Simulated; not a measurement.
Molecular dynamics on a 2×2×2 supercell (16 atoms) of LaN (zincblende), relaxed with r2SCAN. Forces come from PBE: Langevin thermostat and barostat (NPT), 600 K, steps of 2 fs. Classical nuclei, no spin polarisation; a few dozen steps show the first response, not equilibrium. The structure comes from a prototype and may be hypothetical.

```yaml
crystal:
  lattice:
    - [0.0, 5.6047689224, 5.6047689224]
    - [5.6047689224, 0.0, 5.6047689224]
    - [5.6047689224, 5.6047689224, 0.0]
  atoms:
    - { symbol: La, position: [0.0, 0.0, 0.0] }
    - { symbol: "N", position: [0.125, 0.125, 0.125] }
    - { symbol: La, position: [0.0, 0.0, 0.5] }
    - { symbol: "N", position: [0.125, 0.125, 0.625] }
    - { symbol: La, position: [0.0, 0.5, 0.0] }
    - { symbol: "N", position: [0.125, 0.625, 0.125] }
    - { symbol: La, position: [0.0, 0.5, 0.5] }
    - { symbol: "N", position: [0.125, 0.625, 0.625] }
    - { symbol: La, position: [0.5, 0.0, 0.0] }
    - { symbol: "N", position: [0.625, 0.125, 0.125] }
    - { symbol: La, position: [0.5, 0.0, 0.5] }
    - { symbol: "N", position: [0.625, 0.125, 0.625] }
    - { symbol: La, position: [0.5, 0.5, 0.0] }
    - { symbol: "N", position: [0.625, 0.625, 0.125] }
    - { symbol: La, position: [0.5, 0.5, 0.5] }
    - { symbol: "N", position: [0.625, 0.625, 0.625] }
kpoints:
  mp_grid: { grid: [2, 2, 2] }
hamiltonian:
  xc: pbe
scf:
  occupations: { method: fermi_dirac, width: 0.052 }
md:
  ensemble: npt_langevin
  temperature: 600
  timestep: 2.0
  n_steps: 30
  initial_velocities: maxwell_boltzmann
  seed: 9919
```

Command: `dft run input.yaml --threads 4 --pin off --max-ram 3686MiB --backend cpu --events-out ev --progress --plain --runs-dir out`.

Problem. What wall time did it need on 4 threads of Arm Neoverse N1, with other jobs on the host, and what peak of host memory did it reach?

Solution. About 3.7 min, with a peak of 1.3 GiB.

```
step  t (fs)  T (K)  free energy F from step 0 (meV/atom)  kinetic energy (meV/atom)  pressure (GPa)  volume (Å³/atom)  largest force (eV/Å)
   0       0    562                                   0.0                       72.7            0.49             22.01                  0.00
   1       2    550                                   0.8                       71.2            0.48             22.01                  0.24
   2       4    491                                   2.9                       63.5            0.46             22.01                  0.47
   3       6    442                                   5.9                       57.1            0.46             22.02                  0.65
   4       8    402                                   9.4                       52.0            0.45             22.03                  0.81
   5      10    370                                  12.9                       47.8            0.42             22.04                  0.93
   6      12    408                                  16.1                       52.7            0.42             22.06                  1.02
   7      14    434                                  19.2                       56.1            0.39             22.08                  1.10
   8      16    402                                  21.9                       52.0            0.31             22.10                  1.16
   9      18    373                                  24.0                       48.2            0.24             22.12                  1.17
  10      20    375                                  25.6                       48.5            0.20             22.14                  1.13
  11      22    368                                  26.4                       47.6            0.14             22.15                  1.05
  12      24    376                                  26.3                       48.6            0.10             22.16                  0.98
  13      26    403                                  25.4                       52.1            0.09             22.16                  0.97
  14      28    450                                  24.5                       58.2            0.12             22.16                  1.02
  15      30    451                                  24.1                       58.2            0.11             22.15                  1.06
  16      32    468                                  24.5                       60.5            0.12             22.15                  1.12
  17      34    495                                  25.9                       64.0            0.14             22.14                  1.24
  18      36    478                                  28.2                       61.8            0.15             22.14                  1.36
  19      38    463                                  31.5                       59.9            0.18             22.13                  1.47
  20      40    460                                  34.9                       59.4            0.22             22.13                  1.57
  21      42    420                                  37.9                       54.2            0.24             22.12                  1.63
  22      44    385                                  40.3                       49.8            0.25             22.11                  1.65
  23      46    413                                  42.3                       53.4            0.27             22.11                  1.66
  24      48    444                                  44.2                       57.4            0.28             22.11                  1.65
  25      50    410                                  46.1                       53.0            0.25             22.12                  1.63
  26      52    403                                  47.9                       52.1            0.22             22.12                  1.60
  27      54    420                                  49.4                       54.2            0.20             22.13                  1.56
  28      56    402                                  50.6                       52.0            0.15             22.14                  1.55
  29      58    393                                  51.8                       50.8            0.11             22.15                  1.55
  30      60    364                                  53.0                       47.0            0.06             22.16                  1.54
```

The temperature goes from 562 K to 364 K in 60 fs. The thermostat hasn't had time to restore it. The atoms start on their lattice sites with kinetic energy alone, so much of it first passes into potential energy.

Positions (Å) and forces (eV/Å) at step 30:
```
cell (Å): 0.000 5.618 5.618; 5.618 0.000 5.618; 5.618 5.618 0.000
La   0.128   0.004  -0.101     0.258  -0.524   0.462
N    1.421   1.522   1.418    -0.710  -0.527  -0.047
La   2.730   2.883   0.120     1.156   0.421  -0.923
N    4.464   4.232   1.377    -0.476   0.140   0.048
La   2.692   0.028   2.938     0.333   0.007  -1.024
N    4.267   1.333   4.152     0.683   0.059   0.232
La   5.707   2.756   2.840     0.031   0.452  -0.411
N    6.968   4.415   4.336    -0.290  -1.187   0.264
La  -0.032   2.817   2.754    -0.615   0.462   0.541
N    1.631   4.103   4.149    -0.725   0.540  -0.577
La   2.852   5.565   2.709     0.339   0.614   0.298
N    4.119   7.223   4.196    -0.138  -0.616  -0.199
La   2.896   2.742   5.514    -0.975  -0.273   0.924
N    3.884   4.235   7.015     1.009  -0.272   0.268
La   5.472   5.612   5.671    -0.729   0.596  -0.231
N    6.865   6.902   6.986     0.847   0.107   0.375
```
